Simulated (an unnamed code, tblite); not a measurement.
SnClF: GFN1-xTB, run from Python

These are simulated results from tblite 0.8.0, not measurements. The cell was built from a prototype and was relaxed with r2SCAN in plane waves (unnamed code). It may be hypothetical. It is a single sheet, repeated along a and b, with vacuum along c. All runs are without spin polarisation.

In-plane lattice: a = 4.026 Å, b = 4.026 Å, γ = 120.0°; thickness between the outer nuclei 2.30 Å. Around Sn lie 3 F at 2.42 Å and 3 Cl at 2.84 Å; around F lie 3 Sn at 2.42 Å; around Cl lie 3 Sn at 2.84 Å.

tblite solves periodic systems at the zone centre alone, so the script builds a cluster of 3×3×1 conventional cells (27 atoms), which folds in a coarse mesh of k points.

Input script:

```python
import json
from ase import Atoms
from ase.build import make_supercell
from ase.units import Bohr, GPa, Hartree
from tblite.interface import Calculator

atoms = Atoms(['Sn', 'F', 'Cl'],
              cell=[[4.025855, -0.0, 0.0], [-2.012928, 3.486493, 0.0], [0.0, 0.0, 28.838149]],
              scaled_positions=[[0.0, 0.0, 0.323376], [0.333333, 0.666667, 0.346307], [0.666667, 0.333333, 0.266577]],
              pbc=True)
cluster = make_supercell(atoms, [[3, 0, 0], [0, 3, 0], [0, 0, 1]])
calc = Calculator('GFN1-xTB', cluster.numbers, cluster.positions / Bohr, lattice=cluster.cell[:] / Bohr, periodic=cluster.pbc)
calc.set('temperature', 0.02 / Hartree)
calc.set('max-iter', 150)
res = calc.singlepoint()
levels = res.get('orbital-energies') * Hartree
nv = round(res.get('orbital-occupations').sum() / 2)
cells = len(cluster) // len(atoms)
out = {'energy_per_cell': res.get('energy') * Hartree / cells, 'homo': levels[nv - 1], 'lumo': levels[nv],
       'stress': (-res.get('virial') * Hartree / cluster.get_volume() / GPa).tolist(), 'charges': res.get('charges')[:len(atoms)].tolist(), 'electrons': 2 * nv / cells}
json.dump(out, open('results.json', 'w'))
for key, value in out.items():
    print(key, value)
```

Command: `python run.py`.

The log:

```
------------------------------------------------------------
  cycle        total energy    energy error   density error
------------------------------------------------------------
      1     -108.2194004480  -1.0816162E+02   6.0388428E-01
      2     -108.6040457330  -3.8464528E-01   2.6656663E-01
      3     -108.6204304993  -1.6384766E-02   8.1135856E-02
      4     -108.6236131483  -3.1826490E-03   8.7751793E-03
      5     -108.6240714158  -4.5826751E-04   1.7967837E-03
      6     -108.6240988446  -2.7428834E-05   1.0760939E-04
      7     -108.6240988765  -3.1873157E-08   5.2828178E-05
      8     -108.6240988868  -1.0292155E-08   3.7395303E-06
------------------------------------------------------------

energy_per_cell -328.4235873730141
homo -12.665095233987962
lumo -7.441118794847451
stress [[-1.8998816133691507, -4.9759200338421085e-06, 6.410877086788014e-06], [-4.975920033854813e-06, -1.899889332581073, -3.9263727331945155e-06], [6.410877086790674e-06, -3.9263727331876935e-06, -1.094148361194933]]
charges [0.7202402392807015, -0.44993024212637356, -0.27031123389471473]
electrons 18.0
```

The cycle table is in hartree for the whole cluster, and the lines after it are in eV (the energy for one cell). The printed stress is in GPa and positive in compression, and the pressure is its mean diagonal, here averaged over the vacuum too.

GFN1-xTB gives a gap of 5.22 eV. On the same cell, plane-wave PBE (unnamed code, 12×12×1 k points and the special points) gives a gap of 2.68 eV and r2SCAN a gap of 2.98 eV; on shared hosts these took about 21 and 55 core-seconds on the 3-atom cell. Spin-orbit coupling, left out in all these runs, can cut or reorder the gap by tenths of an eV, up to about 1 eV with Pb or Bi. xTB was fitted to molecules, so gaps, charges and pressures of solids can be far off, and the gap also depends on the size of the cluster.

xTB was fitted mostly to molecules, and a small cluster samples few k points, so gaps, pressures and kinks along a curve can be far from a solid's.

No spin-orbit coupling is included; it can move band edges with weight on the heavy atoms by tenths of an eV.
